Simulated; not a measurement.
Crystal: ZnO, rock salt type, 2 atoms in the cell.

Level of theory: r²SCAN, all-electron LAPW, point nucleus.

k-mesh 13×13×13 Γ-centred; Fermi–Dirac smearing of 0.1 eV; no spin polarisation.

| V (Å³/atom) | a (Å) | E − E(min) (meV/atom) | P (GPa) |
| --- | --- | --- | --- |
| 9.328 | 4.2102 | 9.33 | 8.46 |
| 9.633 | 4.2554 | 0.00 | 1.57 |
| 9.937 | 4.2998 | 2.70 | -4.24 |
| 10.241 | 4.3432 | 15.53 | -9.14 |
| 10.545 | 4.3858 | 36.91 | -13.26 |

Fit a third-order Birch–Murnaghan equation of state to the energies.

V₀ = 9.710 Å³/atom (a₀ = 4.267 Å), B₀ = 193 GPa, B₀′ = 4.48.

This cubic structure is a model: it isn't the usual form of the substance at ambient conditions, and such phases are metastable or hypothetical.
